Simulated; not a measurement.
Method: DFT PBE, scalar-relativistic, plane waves, PAW. Settings: cutoff 420 eV, Γ-centred meshes spaced at most about 0.3 Å⁻¹, and about 0.25 Å⁻¹ or finer for metals (2π included), Gaussian smearing. No spin polarisation.

Each guess is relaxed in cell and atoms at zero pressure, on a coarse mesh first where it starts far from rest and then on a converged one. The steps can't lower the symmetry of the start, but it can rise. Energies are static (0 K, no zero-point motion).

Two unrelaxed guesses for BeCd2S2:

A.

```cif
data_structure
_symmetry_space_group_name_H-M 'P-6m2'
_symmetry_Int_Tables_number 187
_cell_length_a 4.1199
_cell_length_b 4.1199
_cell_length_c 8.0563
_cell_angle_alpha 90.000
_cell_angle_beta 90.000
_cell_angle_gamma 120.000
_cell_volume 118.42
loop_
_atom_site_label
_atom_site_type_symbol
_atom_site_symmetry_multiplicity
_atom_site_Wyckoff_symbol
_atom_site_fract_x
_atom_site_fract_y
_atom_site_fract_z
_atom_site_occupancy
Be1 Be 1 e 0.66667 0.33333 0.00000 1
Cd1 Cd 2 g 0.00000 0.00000 0.70553 1
S1 S 1 f 0.66667 0.33333 0.50000 1
S2 S 1 c 0.33333 0.66667 0.00000 1
```

B.

```cif
data_structure
_symmetry_space_group_name_H-M 'P4/mmm'
_symmetry_Int_Tables_number 123
_cell_length_a 4.3581
_cell_length_b 4.3581
_cell_length_c 5.9116
_cell_angle_alpha 90.000
_cell_angle_beta 90.000
_cell_angle_gamma 90.000
_cell_volume 112.28
loop_
_atom_site_label
_atom_site_type_symbol
_atom_site_symmetry_multiplicity
_atom_site_Wyckoff_symbol
_atom_site_fract_x
_atom_site_fract_y
_atom_site_fract_z
_atom_site_occupancy
Be1 Be 1 a 0.00000 0.00000 0.00000 1
Cd1 Cd 2 h 0.50000 0.50000 0.24000 1
S1 S 2 e 0.00000 0.50000 0.50000 1
```

Task: Where do they end, and which end is lower?

Result: A ends lower, by 0.63 eV/atom. A: P-6m2 at 23.7 Å³/atom → P-6m2 at 26.1 Å³/atom; B: P4/mmm at 22.5 Å³/atom → P4/mmm at 19.3 Å³/atom. Counting S atoms around Be and Cd (those within 1.25 times the shortest such distance or 1.15 times the sum of covalent radii; a plus sign parts nearer from farther groups; the shortest distance is added where it is long for a bond), the end of A has Be 3, Cd 3 and the end of B has Be 8+16 from 4.5 Å, Cd 4 from 3.2 Å. The end of B holds S–S nets (shortest 2.39 Å); in the end of A the shortest S–S distance is 3.53 Å. End of A. Conventional cell: a = 3.534 Å, c = 12.060 Å. Be is surrounded by 3 S at 2.04 Å; Cd is surrounded by 3 S at 2.70 Å; around S on its first site lie 6 Cd at 2.70 Å; 1 more site not described. End of B. Conventional cell: a = 3.385 Å, c = 8.419 Å. Be has 8 Cd at 2.82 Å and 4 Be at 3.38 Å; around Cd lie 4 Be at 2.82 Å, 1 Cd at 2.99 Å, 4 S at 3.20 Å and 4 Cd at 3.38 Å; S has 4 S at 2.39 Å and 4 Cd at 3.20 Å.

Ends held by symmetry can be saddle points. Neither end is the lowest form computed: that has space group P6_3/mmc (No. 194) and lies 16 meV/atom below the better end. Weakly bound directions are ill-defined at this level, which has no dispersion term (P-6m2), and this can change margins and order among such cells. Some types were kept out of the candidates beforehand, so the set may lack a known form.
